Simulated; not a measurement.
NaF, CsCl type, relaxed with r2SCAN, was run in a PAW code under altered settings. All numbers are computed, without spin polarisation but where a row says otherwise.

```
CELL_PARAMETERS angstrom
2.79349 0.00000 0.00000
0.00000 2.79349 0.00000
0.00000 0.00000 2.79349
ATOMIC_POSITIONS crystal
Na 0.00000 0.00000 0.00000
F 0.50000 0.50000 0.50000
```

The base run's other keys:
```yaml
kpoints:
  mp_grid: { grid: [6, 6, 6] }
hamiltonian:
  xc: pbe
scf:
  occupations: { method: fixed }
  n_extra_bands: 4
```

It takes 6 iterations with 437 plane waves at 420 eV and 20 k points, and leaves a mean stress of +4.41 GPa. The gap over this mesh is 6.128 eV. It ran on 4 threads of Arm Neoverse N1, with other jobs on the host.

Outcomes, with energy and stress as changes against the base:
```csv
setting,outcome,ΔF (meV/atom),Δ mean stress (GPa),gap on the mesh (eV),iterations,wall time
scf.n_extra_bands: 1,converged,0.0,0.00,6.128,6,0.48 s
scf.mixing.beta: 0.05,converged,0.0,0.00,6.128,10,0.55 s
hamiltonian.xc: r2scan (cutoff then 500 eV),converged,–,-4.42,7.058,6,1.1 s
scf.mixing.preconditioner: none,converged,0.0,0.00,6.128,6,0.5 s
scf.occupations: methfessel_paxton 0.001,converged,0.0,0.00,6.128,5,0.48 s
scf.occupations: cold 0.001,converged,0.0,0.00,6.128,5,0.48 s
crystal.symmetry.detect: false,converged,0.0,0.00,6.128,6,1.4 s
basis.xc_grid: 1,converged,0.0,0.00,6.128,6,0.48 s
accuracy: high,converged,0.0,0.00,6.128,9,0.56 s
scf.mixing.ndim: 2,converged,0.0,0.00,6.128,7,0.49 s
scf.eigensolver.kind: dense,converged,0.0,0.00,6.128,6,5.1 s
basis.ecutwfc: 350,"converged, warned",+57,+0.09,6.130,6,0.46 s
basis.ecutrho_ratio: 8,converged,0.0,0.00,6.128,6,0.54 s
scf.occupations: gaussian 1.5,converged,0.0,+0.01,6.128,6,0.51 s
```
A dash marks a value that wasn't obtained or can't be compared. Stress is positive in compression. The base took 0.66 s.

- hamiltonian.xc: r2scan. The cutoff follows the functional, from 420 to 500 eV. The mean stress moves by -4.42 GPa and the gap on the mesh by +0.930 eV (to 7.058). It's another functional on the same cell, so totals aren't comparable.
- basis.ecutwfc: 350. 341 plane waves in place of 437. The free energy moves by +57 meV an atom, the mean stress by +0.09 GPa and the gap on the mesh by +0.002 eV (to 6.130). The basis is too small: these are errors of the cutoff. Warned: cutoff below recommended.

Within 1 meV an atom, 0.1 GPa and 0.005 eV of the base stay: scf.n_extra_bands: 1; scf.mixing.beta: 0.05; scf.mixing.preconditioner: none; scf.occupations: methfessel_paxton 0.001; scf.occupations: cold 0.001; crystal.symmetry.detect: false; basis.xc_grid: 1; accuracy: high; scf.mixing.ndim: 2; scf.eigensolver.kind: dense; basis.ecutrho_ratio: 8; scf.occupations: gaussian 1.5.
